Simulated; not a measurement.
Structure search: one HfSi5 candidate

Theory: DFT PBE, scalar-relativistic, plane waves, PAW. Cutoff 420 eV, Gaussian smearing, Γ-centred meshes. Cell and atoms relax first on a coarse mesh and then on a finer one. In between, the cell is made exact in the group found at 0.06 Å. In metals the finer mesh still leaves noise of several meV/atom or more. The steps can't lower the symmetry of their start. No spin polarisation.

The cell of HfSi5 is invented: random cell by space group and Wyckoff sites (I4/mmm, No. 139). The dimensions are guesses.

```cif
data_structure
_symmetry_space_group_name_H-M 'I4/mmm'
_symmetry_Int_Tables_number 139
_cell_length_a 5.3151
_cell_length_b 5.3151
_cell_length_c 7.7379
_cell_angle_alpha 90.000
_cell_angle_beta 90.000
_cell_angle_gamma 90.000
_cell_volume 218.60
loop_
_atom_site_label
_atom_site_type_symbol
_atom_site_symmetry_multiplicity
_atom_site_Wyckoff_symbol
_atom_site_fract_x
_atom_site_fract_y
_atom_site_fract_z
_atom_site_occupancy
Hf1 Hf 2 a 0.00000 0.00000 0.00000 1
Si1 Si 8 g 0.50000 0.00000 0.36027 1
Si2 Si 2 b 0.50000 0.50000 0.00000 1
```

The zero of energy is the elements' standard structures at the same level; no fitted shifts are applied.

Question: Describe the relaxed structure.

Answer: The symmetry stays I4/mmm (No. 139). The volume per atom grows by 1.3 %, from 18.2 to 18.4 Å³. The shortest distance goes from 1.71 Å (Si–Si) to 2.40 Å (Si–Si). The ratio c/a of the conventional cell changes by a factor of 1.57. The energy falls by about 1.6 eV/atom (the start's value is from the coarse mesh). Conventional cell: a = 4.597 Å, c = 10.476 Å. Hf has 8 Si at 2.70 Å and 4 Si at 3.25 Å; Si on a site of symmetry 2mm has 1 Si at 2.40 Å, 2 Hf at 2.70 Å and 3 Si at 2.70–2.83 Å; around Si on a site of symmetry 4/mmm lie 8 Si at 2.70 Å and 4 Hf at 3.25 Å.

Space group I4/mmm (No. 139). a = 4.597 Å, b = 4.597 Å, c = 10.476 Å, α = 90.00°, β = 90.00°, γ = 90.00°
| atom | site | symmetry | x | y | z |
| --- | --- | --- | --- | --- | --- |
| Hf | 2a | 4/mmm | 0.0000 | 0.0000 | 0.0000 |
| Si | 8g | 2mm. | 0.5000 | 0.0000 | 0.3648 |
| Si | 2b | 4/mmm | 0.5000 | 0.5000 | 0.0000 |

Question: How does it come out in energy, and is it a metal?

Answer:

| Quantity | Value |
| --- | --- |
| Energy over the elements | +0.30 eV/atom |
| Gap on the 12×12×12 mesh of the 6-atom cell | 0 eV (a metal) |

The separate elements lie lower, so it is unstable against them.

The last run used Gaussian smearing of 0.10 eV. Spin–orbit coupling, which can matter for Hf, is left out. Symmetry constrained the relaxation, so the result can be a saddle point. In all, the 4 runs took 3.4 min on 1 thread of AMD EPYC 7R32 (Zen 2) (shared host). Another cell of HfSi5 relaxed alike, in P-6m2, lies 202 meV/atom lower, so this cell isn't the stable form at this level.
